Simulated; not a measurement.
## Trial structures of MgPbBr3: starts and ends

The calculation used an electronic-structure code, DFT PBE, scalar-relativistic, plane waves, PAW. All cells share a 420 eV cutoff and Γ-centred k meshes spaced at most about 0.3 Å⁻¹ (about 0.25 or finer for metals, 2π included). No spin polarisation in the final relaxations.

Each guess was relaxed in cell and atoms at zero pressure, within the symmetry of its start. All energies are static (0 K, no zero-point motion). Coordination counts Br atoms around Mg and Pb (those within 1.25 times the shortest such distance or 1.15 times the sum of covalent radii; the shortest distance is added where it is long for a bond).

```csv
guess,made from,start group,V start (Å³/atom),end group,V end (Å³/atom),coordination at the end,gap on mesh (eV),E over the lowest end (meV/atom)
1,TbBPd3 type,Pm-3m,27.3,Pm-3m (cubic perovskite),29.4,"Mg 6, Pb 12 from 3.7 Å",0,0
2,random cell,P6/mmm,29.7,P6/mmm,41.6,"Mg 12 from 4.3 Å, Pb 6 from 3.3 Å",0,739
3,random cell,P4/mmm,32.0,P4/mmm,40.3,"Mg 8 from 4.2 Å, Pb 2",0,749
4,random cell,P6/mmm,32.5,?,?,?,?,?
5,random cell,P-62m,30.9,P-62m,61.3,"Mg 6 from 4.0 Å, Pb 3",0,626
6,KNbO3 type,P4mm,24.6,P4mm (tetragonal perovskite),29.7,"Mg 6, Pb 12 from 3.5 Å",0,0
```

Guess 4 as it starts:

```
Mg Pb Br
1.0
     5.61627    0.00000    0.00000
    -2.80813    4.86383    0.00000
     0.00000    0.00000    5.94345
Mg Pb Br
1 1 3
Direct
  0.00000 0.00000 0.00000
  0.00000 0.00000 0.50000
  0.50000 0.00000 0.00000
  0.00000 0.50000 0.00000
  0.50000 0.50000 0.00000
```

Question: Fill in the missing row: what does this guess relax into, and where does it rank?

Answer: It ends in space group P6/mmm (No. 191), with a = 6.350 Å, c = 5.671 Å, 39.6 Å³/atom and no gap. It lies 0.82 eV/atom over the lowest end, above guess 3 and so the highest of the set. Counting Br atoms around Mg and Pb, this end has Mg 6 from 3.2 Å, Pb 12 from 4.3 Å and the lowest (guess 6) has Mg 6, Pb 12 from 3.5 Å.

```yaml
crystal:
  lattice:
    - [6.35043, 0.00000, 0.00000]
    - [-3.17521, 5.49963, 0.00000]
    - [0.00000, 0.00000, 5.67130]
  atoms:
    - { symbol: Mg, position: [0.00000, 0.00000, 0.00000] }
    - { symbol: Pb, position: [0.00000, 0.00000, 0.50000] }
    - { symbol: Br, position: [0.50000, 0.00000, 0.00000] }
    - { symbol: Br, position: [0.00000, 0.50000, 0.00000] }
    - { symbol: Br, position: [0.50000, 0.50000, 0.00000] }
```

Energies over the elements count from the elements' standard structures at the same level, with no fitted energy shifts. The references include crystalline Br.

Question: Is the lowest end bound against the elements?

Answer: Yes: its formation energy is −0.83 eV/atom. It lies below the elements, which doesn't yet make it stable against other compounds or structures.

For metals, differences of a few meV/atom aren't resolved. Weakly bound directions are ill-defined at this level, which has no dispersion term (P-62m), and this can change margins and order among such cells. Spin–orbit coupling, which can matter for Pb, is left out. In P4mm, Pm-3m, P-62m, P6/mmm at 41.6 Å³/atom, P4/mmm and others an odd number of electrons in the primitive cell allows no gap without spin; a larger cell or a magnetic state could open one. A magnetic state wasn't ruled out in cells without spin, among them P4mm, Pm-3m, P-62m, P6/mmm at 39.6 Å³/atom. The reference form of Br is held partly by dispersion forces, which this level lacks. Cells relaxed within their symmetry can be saddle points. A lower structure may well exist outside this small set. Some structure types and database cells were kept out of the candidates from the start, so a known form may be missing.

Cost: 6 of the runs behind this (PBE cell relaxation; inputs of 5 atoms) needed 13 s to 2.6 min of wall time each (median 35 s), on one thread of Intel Xeon Platinum 8488C (Sapphire Rapids). Launch command: `dft run input.yaml --threads 1 --pin off --max-ram 2560MiB --backend cpu --events-out ev --progress --plain --runs-dir out`. The hosts were shared, so the times are rough. The program was a development build.
